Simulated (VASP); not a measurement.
# C₂H₂: convergence, relaxation of the atoms

C₂H₂, molecule in box, 4 atoms in the cell. PBE, relaxation of the atoms; PAW potentials C, H (PBE set). VASP 6.6.1.

Wanted: energy within 1 meV/atom; two shortest distances of each atom within 0.01 Å.

Energy: some runs ended with the atoms torn apart.

POSCAR:
```
HC
1.0
   10.0000000000      0.0000000000      0.0000000000
    0.0000000000     13.0000000000      0.0000000000
    0.0000000000      0.0000000000     11.0000000000
C H
2 2
Direct
    0.5213230000      0.4611810000      0.5207320000
    0.4788010000      0.5450270000      0.4850260000
    0.5428790000      0.3857150000      0.5533560000
    0.4621970000      0.6145380000      0.4532490000
```

The series start from Force threshold EDIFFG (eV/Å): -0.02; Electronic threshold EDIFF (eV): 1e-6; Relaxation method: conjugate gradient, POTIM 0.5; Mixing and least electronic steps: default. Each series keeps the choices made before it, and each single choice may use up half of a tolerance.

## Force threshold EDIFFG (eV/Å)

| Force threshold EDIFFG (eV/Å) | Energy less reference (meV/atom) | Two shortest distances of each atom, largest deviation (Å) | Time (s) |
|---|---|---|---|
| -0.1 | 0.1 | 0.002 | 38 |
| -0.05 | 0.0 | 0.001 | 39 |
| -0.03 | 0.0 | 0.000 | 40 |
| -0.02 | 0.0 | 0.000 | 46 |
| -0.01 | 0.0 | 0.000 | 47 |
| -0.005 | 0.0 | 0.000 | 50 |
| -0.002 (reference) | 0.0 | 0.000 | 60 |

## Electronic threshold EDIFF (eV)

| Electronic threshold EDIFF (eV) | Energy less reference (meV/atom) | Two shortest distances of each atom, largest deviation (Å) | Time (s) |
|---|---|---|---|
| 0.001 | 0.0 | 0.004 | 16 |
| 0.0001 | 0.0 | 0.002 | 19 |
| 1e-5 | 0.0 | 0.001 | 27 |
| 1e-6 | 0.0 | 0.000 | 38 |
| 1e-7 (reference) | 0.0 | 0.000 | 52 |

## Relaxation method

| Relaxation method | Energy less reference (meV/atom) | Two shortest distances of each atom, largest deviation (Å) | Time (s) |
|---|---|---|---|
| conjugate gradient, POTIM 0.5 | 0.0 | 0.000 | 16 |
| conjugate gradient, POTIM 0.2 | 0.0 | 0.001 | 13 |
| conjugate gradient, POTIM 1.0 | 0.0 | 0.004 | 22 |
| quasi-Newton, POTIM 0.5 | 0.0 | 0.002 | 14 |
| quasi-Newton, POTIM 0.3, 10 steps kept | 0.0 | 0.004 | 9.9 |
| quasi-Newton, POTIM 0.5, at least 5 electronic steps | 0.0 | 0.002 | 16 |
| damped dynamics, POTIM 0.2, SMASS 0.4 | 2934.8 | 4.734 | 586 |
| damped dynamics, POTIM 0.4, SMASS 0.8 | 5690.3 | 4.525 | 493 |
| velocity quench, POTIM 0.1 | 2936.3 | 3.947 | 428 |

## Mixing and least electronic steps

| Mixing and least electronic steps | Energy less reference (meV/atom) | Two shortest distances of each atom, largest deviation (Å) | SCF iterations | Time (s) |
|---|---|---|---|---|
| default | 0.0 | 0.000 | 42 | 9.9 |
| MAXMIX 40 | 0.0 | 0.001 | 47 | 12 |
| NELMIN 4 | 0.0 | 0.001 | 48 | 11 |
| NELMIN 4, MAXMIX 40 | 0.0 | 0.004 | 52 | 12 |
| ALGO Fast | 0.0 | 0.002 | 46 | 11 |

## Question

The rows run from the loosest to the tightest (no order: relaxation method, mixing and least electronic steps). For each series: choose the loosest value from which every tighter one stays within half of the tolerance; where there is no order, keep the first row unless others stay within half of the tolerance and take at least 30 % less time, and then take the fastest.

## Answer

- Force threshold EDIFFG (eV/Å): -0.1
- Electronic threshold EDIFF (eV): 0.001
- Relaxation method: quasi-Newton, POTIM 0.3, 10 steps kept
- Mixing and least electronic steps: default

## All choices together

| Input | Energy less reference (meV/atom) | Two shortest distances of each atom, largest deviation (Å) | Time (s) |
|---|---|---|---|
| program defaults (naive) | 0.0 | 0.001 | 20 |
| chosen settings | 0.0 | 0.002 | 9.9 |
| reference settings throughout | 0.0 | 0.000 | 75 |

The tolerance is met.

Values of the reference run: Two shortest distances of each atom: 1.071, 1.071, 1.071, 1.071, 1.207, 1.207, 2.278, 2.278 A.

## The input

INCAR:
```
SYSTEM = HC
  ALGO = Normal
  EDIFF = 0.001
  EDIFFG = -0.1
  ENCUT = 400
  IBRION = 1
  ISIF = 2
  ISMEAR = 0
  ISYM = 0
  KPAR = 1
  LASPH = .True.
  LCHARG = .False.
  LREAL = .False.
  LWAVE = .False.
  NELM = 100
  NFREE = 10
  NSW = 150
  POTIM = 0.3
  PREC = Normal
  SIGMA = 0.01
```

KPOINTS:
```
k-points
0
Gamma
  1 1 1
```

Commands:
```
cat potpaw_PBE.64/C/POTCAR potpaw_PBE.64/H/POTCAR > POTCAR
mpirun -np 4 vasp_gam > vasp.out
```

The naive input happens to agree within the tolerance here, in 20 s.

The chosen input took VASP 6.6.1 9.9 s on 4 cores (Intel Xeon 6975P-C (Granite Rapids)), a shared host.

## An input that fails: ionic step far too long

What the run shows: internal error in: us.F  at line: 1398 internal ERROR SETYLM_AUG: 54 -122 2583 30 53 104 -123 If you are not a developer, you should not encounter this problem. Please submit a bug report.

Changes against the starting input:
```
- NELM = 100
- IBRION = 2
- NSW = 150
- POTIM = 0.5
+ NELM = 60
+ IBRION = 3
+ NSW = 30
+ POTIM = 5.0
+ SMASS = 0.4
```
